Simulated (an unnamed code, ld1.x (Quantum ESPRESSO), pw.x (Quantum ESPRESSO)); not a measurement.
## From atom to crystal: ultrasoft potential for Li (Z = 3)

Li (Z = 3), ultrasoft, made with ld1.x (Quantum ESPRESSO) 7.5 (LDA (PW92), scalar-relativistic). Core none, reference 1s2 2s1 2p0. Waves: 1s (bound): rcut 0.90, rcutus 1.10 bohr; 2s (bound): rcut 0.90, rcutus 1.10 bohr; 2p (bound, empty): rcut 3.90, rcutus 4.35 bohr; 2p channel at 4.7 Ry: rcut 3.90, rcutus 4.35 bohr; 3d channel at 0.4 Ry: rcut 4.10, rcutus 5.12 bohr. Local part: all-electron potential smoothed inside 3.25 bohr (lloc = -1). Core correction: none. Augmentation charge: PSQ, inside the norm-conserving radii.

Crystal test: bcc Li in pw.x 7.5, no spin, 14³ k-points, Fermi–Dirac smearing 0.01 Ry, cutoffs 85/700 Ry. The lattice is a test structure that the element need not adopt, and mesh and smearing are coarse.

pw.x input:

```
&control
  calculation='scf', prefix='x', pseudo_dir='./', outdir='./tmp', tstress=.true., disk_io='none'
/
&system
  ibrav=0, nat=1, ntyp=1, ecutwfc=85, ecutrho=700, nbnd=8,
  occupations='smearing', smearing='fd', degauss=0.01
/
&electrons
  conv_thr=1e-09, mixing_beta=0.4, electron_maxstep=70
/
ATOMIC_SPECIES
Li 1.0 Li.UPF
CELL_PARAMETERS angstrom
  -1.68354952 1.68354952 1.68354952
  1.68354952 -1.68354952 1.68354952
  1.68354952 1.68354952 -1.68354952
ATOMIC_POSITIONS crystal
Li 0.0000 0.0000 0.0000
K_POINTS automatic
14 14 14 0 0 0
```

```bash
pw.x < Li.scf.in > Li.scf.out
```

Question: How does the run end?

Answer: Failed (cdiaghg: S matrix not positive definite). The largest radius (5.12 bohr) exceeds half the bond length (2.76 bohr), so the spheres overlap, which is one possible source of error among others. Atomic configuration tests: 1 of 6 tests not solved or not reliable. The log shows:

```
Message from routine setup:
     using ibrav=0 with symmetry is DISCOURAGED, use correct ibrav instead
     lattice parameter (alat)  =       5.5104  a.u.
     unit-cell volume          =     128.8055 (a.u.)^3
     number of electrons       =         3.00
     number of Kohn-Sham states=            8
     kinetic-energy cutoff     =      85.0000  Ry
     charge density cutoff     =     700.0000  Ry
     scf convergence threshold =      1.0E-09
     Exchange-correlation= PW
     number of k points=   104  Fermi-Dirac smearing, width (Ry)=  0.0100
     iteration #  1     ecut=    85.00 Ry     beta= 0.40
     Error in routine cdiaghg (21):
     S matrix not positive definite
```
